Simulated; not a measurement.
## Two states of RbEuO₂

```
Eu Rb O
1.0
     6.70236    0.00000    0.00000
     0.86174   -3.43380    0.00000
     0.00000    0.00000   16.93397
Eu Rb O
1 1 2
Cartesian
  3.6234 -1.6368 0.5939
  6.9912 -2.2217 1.9100
  4.2677 -1.4023 2.5996
  1.9169 -0.0699 1.3026
```

The numbers come from plane-wave PAW DFT: r2SCAN, 500 eV, 3×5×1 (shifted by 0.5, 0.5, 0 steps) k points, methfessel-paxton occupations (width 0.0211 eV). Nothing was relaxed.

State A: Eu1 up, O3 down (collinear spin). State B: no moments (no spin polarisation).

Question: Which state is lower, and how do they differ?

Answer: State A is lower by 1696.8 meV an atom at zero smearing.

```json
{"state": "A", "free energy (meV/atom)": "0.0", "largest moment in a small sphere (μB)": "6.21", "net moment (μB/cell)": "6.00", "gap on mesh (eV)": "0.43", "pressure (GPa)": "-0.7", "largest force (eV/Å)": "3.29"}
{"state": "B", "free energy (meV/atom)": "1696.8", "largest moment in a small sphere (μB)": "0.00", "net moment (μB/cell)": "0.00", "gap on mesh (eV)": "0.58", "pressure (GPa)": "-1.7", "largest force (eV/Å)": "6.10"}
```

Origin: a slab in vacuum, so it need not be a known compound. Caveats: the exchange-correlation potential is rough where the density is thin; an odd or shifted mesh can miss the band edges, so this level's true gap may be smaller; atoms or cell far from equilibrium; stress is the mean over slab and vacuum; f shells without a U or exact exchange are poorly placed; open f shell without moments.

Run times: of two timed runs behind this (inputs of 4 atoms), the shorter took 2.3 min of wall time and the longer 2.8 min, on one thread (processor not recorded). The program was a development build.
